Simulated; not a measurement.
Structures of Y3Sb2: which is lowest?

Plane-wave DFT with scalar-relativistic PAW potentials, cutoff 420 eV, Γ-centred meshes chosen by cell and gap, Gaussian smearing with energies taken to zero width. Every cell was relaxed (cell and atoms) in a run of its own, within the symmetry of its start. Functional: PBE.

Relaxed structures (starts from databases or built by putting these elements on another compound's sites):
A. Pn-3m, 10 atoms in the computed cell, a = 7.105 Å; sites (symmetry × multiplicity) Y -42.m × 6, Sb .-3m × 4; start: built
B. R-3c, 10 atoms in the computed cell, a = 7.353 Å, c = 21.334 Å; sites (symmetry × multiplicity) Y .2 × 18, Sb 3. × 12; start: built

Q: Rank them by energy. Could pressure change the order?

A:
| structure | group | E − E(lowest) (meV/atom) | V (Å³/atom) | gap on mesh (eV) |
| --- | --- | --- | --- | --- |
| B | R-3c | 0.0 | 33.29 | 0.00 |
| A | Pn-3m | 164 | 35.87 | 0.00 |

B is lowest, 164 meV/atom under A. The lowest is also the densest of these, so pressure wouldn't bring one of the others in at first order. Other structures may lie lower than all of these, and vibrations aren't counted.

Spin-orbit coupling is left out, which matters for the bands of heavy elements.

Of two timed runs behind this (PBE cell relaxation; inputs of 10 atoms), the shorter took 2.2 min of wall time and the longer 3.4 min, on one thread of Arm Neoverse V1. Launch command: `dft run input.yaml --threads 1 --pin off --max-ram 2560MiB --backend cpu --events-out ev --progress --plain --runs-dir out`. The hosts were shared, so the times are rough. The program was a development build.
